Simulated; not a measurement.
A free-standing honeycomb monolayer of LaBi at its r2SCAN geometry, run at 3 levels of theory. Values at 0 K without nuclear motion; no magnetic order is allowed, and the phase may be a hypothetical one.

The LDA input:
```yaml
crystal:
  lattice:
    - [5.3940616698, 0.0, 0.0]
    - [-2.6970308349, 4.6713944356, 0.0]
    - [0.0, 0.0, 24.6]
  atoms:
    - { symbol: La, position: [0.3333333333, 0.6666666667, 0.3332649605] }
    - { symbol: Bi, position: [0.6666666667, 0.3333333333, 0.3334017062] }
  periodic: [true, true, false]
kpoints:
  mp_grid: { grid: [6, 6, 1] }
  band_path:
    path:
      - [0.0, 0.0, 0.0]
      - [0.5, 0.0, 0.0]
      - [0.3333333333, 0.3333333333, 0.0]
      - [0.135417, 0.432292, 0.0]
    npoints: 1
hamiltonian:
  xc: lda
scf:
  occupations: { method: fixed }
  n_extra_bands: 4
output:
  forces: true
  stress: true
  eigenvalues: true
```

Main results, then, where recorded, the levels near the gap in eV from the Fermi energy (columns number the bands from 0), one row a point of the path (Γ, M, K, M–K (0.41)):
```
Crystal: 2 atoms, lattice volume = 619.866 Å³
Symmetry: 6 space group operations
Space group: P3m1 (ITA 156)
```
```
Basis set: ecut = 420 eV, 12005 PW (Γ)
Bands: 17, of which v1, the nominal top of the filled ones, is band 13 counted from 1 (12 counted from 0)
k-points: 7 of 36 (time reversal used)
Free energy (F): -18161.450200 eV
Fermi energy:    -4.221876 eV
--- 2D stress c σ (N/m, compression-positive) ---
       -0.922729       0.000000       0.000000
        0.000000      -0.922729       0.000000
        0.000000       0.000000       0.000000
  P = ½ c Tr σ = -0.9227 N/m
```
```tsv
band_9	band_10	band_11	band_12	band_13	band_14	band_15
-9.302	-0.979	-0.979	-0.160	1.174	1.630	1.630
-8.927	-1.192	-0.466	0.000	1.584	1.612	1.635
-8.877	-1.031	-0.458	-0.028	1.528	1.537	1.598
-8.911	-1.145	-0.462	0.000	1.581	1.607	1.616
```

The LDA gap is indirect, 1.17 eV (M–K (0.41 of the way from M) to Γ), below the direct gap of 1.33 eV at Γ.

Task: In the first input these blocks are replaced (the band path and keys that only write files left aside):
```yaml
hamiltonian:
  xc: pbe
scf:
  occupations: { method: fermi_dirac, width: 0.02 }
  n_extra_bands: 8
magnetization:
  noncollinear: true
  spin_orbit: true
```
What comes out?

Result:
```
Basis set: ecut = 420 eV, 12005 PW (Γ)
Bands: 34, of which v1, the nominal top of the filled ones, is band 26 counted from 1 (25 counted from 0)
k-points: 7 of 36 (time reversal used)
Free energy (F): -18693.759559 eV
Fermi energy:    -3.225614 eV
--- 2D stress c σ (N/m, compression-positive) ---
        0.050715       0.000000       0.000000
        0.000000       0.050715       0.000000
        0.000000       0.000000       0.000000
  P = ½ c Tr σ = 0.0507 N/m
```
```tsv
band_18	band_19	band_20	band_21	band_22	band_23	band_24	band_25	band_26	band_27	band_28	band_29	band_30	band_31
-9.808	-9.808	-2.451	-2.451	-1.398	-1.398	-0.762	-0.762	0.502	0.502	0.869	0.869	0.877	0.877
-9.431	-9.431	-2.372	-2.372	-1.185	-1.185	-0.593	-0.593	0.839	0.839	0.875	0.875	0.915	0.915
-9.426	-9.332	-2.552	-1.866	-1.382	-1.017	-0.673	-0.504	0.756	0.784	0.828	0.829	0.836	0.885
-9.442	-9.386	-2.507	-2.141	-1.285	-1.093	-0.628	-0.535	0.833	0.845	0.864	0.874	0.879	0.913
```
With PBE+SOC the valence top lies at K and the conduction bottom at Γ, 1.01 eV higher; the smallest vertical gap, at K, is 1.26 eV. At this geometry PBE+SOC finds +0.05 N/m, compression counted positive: its own equilibrium area is larger.

HSE06. Against the first input these blocks differ (the band path and keys that only write files left aside):
```yaml
hamiltonian:
  xc: hse06
```

```
Basis set: ecut = 420 eV, 12005 PW (Γ)
Bands: 17, of which v1, the nominal top of the filled ones, is band 13 counted from 1 (12 counted from 0)
k-points: 7 of 36 (time reversal used)
Exchange kernel: α = 0.2500, screened, ω = 0.2079 Å⁻¹, Wigner–Seitz truncation, v(0) = 1046.8960 eV·Å³, q-mesh 6×6×1
hybrid outer 1: dexx = +2.816e-2 eV, tail = 9.54e-5 eV
hybrid outer 2: dexx = +3.274e-6 eV, tail = 2.25e-8 eV, Δε = 2.77e-3 eV, ΔF = 1.81e-3 eV/Å
Free energy (F): -18655.098718 eV
Fermi energy:    -4.429010 eV
--- 2D stress c σ (N/m, compression-positive) ---
       -0.177720       0.000000       0.000000
        0.000000      -0.177720       0.000000
        0.000000       0.000000       0.000000
  P = ½ c Tr σ = -0.1777 N/m
```
```tsv
band_9	band_10	band_11	band_12	band_13	band_14	band_15
-9.915	-1.107	-1.107	-0.055	1.932	2.834	2.834
-9.484	-1.279	-0.381	0.000	2.544	2.623	2.624
-9.426	-1.081	-0.375	-0.047	2.085	2.153	2.637
-9.465	-1.220	-0.378	-0.007	2.369	2.391	2.596
```

HSE06 gives an indirect gap of 1.93 eV, from M to Γ; the least direct gap is 1.99 eV at Γ. The mean stress, -0.2 N/m, is small, and the program warns that its thresholds are loose for a hybrid's stress.

Totals of different functionals, or with and without spin-orbit coupling, can't be compared.

Only the levels marked +SOC include spin-orbit coupling.

Run times: 6 timed runs behind this (inputs of 2 atoms) took 4.7 s to 1.8 min of wall time each (median 16 s), on 2 threads of AMD EPYC 7R13 (Zen 3), plus one NVIDIA H100 GPU for 4 of the runs. Of these: LDA single point, 4.7 s on 2 threads; PBE band structure, 7.6 s on 2 threads; r2SCAN relaxation, 21 s on one NVIDIA H100 GPU, with 2 threads; PBE relaxation, 46 s on one NVIDIA H100 GPU, with 2 threads; HSE06 single point, 1.8 min on one NVIDIA H100 GPU, with 2 threads. This isn't a like-for-like benchmark. The hosts were shared, so the times are rough. The program was a development build.
